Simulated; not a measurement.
# Zn2SeS: the cost of one run

Computed with an electronic-structure code (reference: DFT, PBE, plane waves, PAW, unless a step's input says otherwise).

1 further run of the same task is left out (for a known fault of the program).

## (1) The system as given

It takes space group R3m (No. 160, trigonal). The conventional cell has a = 3.908 Å, b = 3.908 Å, c = 19.162 Å, α = 90.00°, β = 90.00°, γ = 120.00°. S (site symmetry 3m) has 4 Zn at 2.33 to 2.37 Å as nearest neighbours. Around Se (site symmetry 3m) lie 4 Zn at 2.42 to 2.45 Å. Around Zn (site symmetry 3m) lie 3 S at 2.37 Å and 1 Se at 2.45 Å. Around Zn (site symmetry 3m) lie 1 S at 2.33 Å and 3 Se at 2.42 Å.

Structure file:

```
S Se Zn
1.0
     1.95392    1.12810    6.38727
    -1.95392    1.12810    6.38727
     0.00000   -2.25619    6.38727
S Se Zn
1 1 2
Direct
  0.99961 0.99961 0.99961
  0.50056 0.50056 0.50056
  0.62861 0.62861 0.62861
  0.12123 0.12123 0.12123
```

## (2) Reference

input.yaml reads:

```yaml
crystal:
  lattice:
    - [1.9539219269, 1.1280973506, 6.3872668756]
    - [-1.9539219269, 1.1280973506, 6.3872668756]
    - [0.0, -2.2561947009, 6.3872668756]
  atoms:
    - { symbol: S, position: [-0.0003898885, -0.0003898885, -0.0003898885] }
    - { symbol: Se, position: [0.5005585928, 0.5005585928, 0.5005585928] }
    - { symbol: Zn, position: [0.6286053626, 0.6286053626, 0.6286053626] }
    - { symbol: Zn, position: [0.1212259331, 0.1212259331, 0.1212259331] }
kpoints:
  mp_grid: { grid: [6, 6, 6] }
hamiltonian:
  xc: pbe
scf:
  occupations: { method: fixed }
  n_extra_bands: 5
output:
  forces: true
  stress: true
  eigenvalues: true
```

Launch:

```bash
$ dft run input.yaml --threads 4 --pin off --max-ram 3686MiB --backend cpu --events-out ev --progress --plain --runs-dir out
```

**Question.** How long does this run take on 4 threads of Arm Neoverse N1, shared host, and how much memory does it need?

About 3.8 s, with a peak of 0.38 GiB.
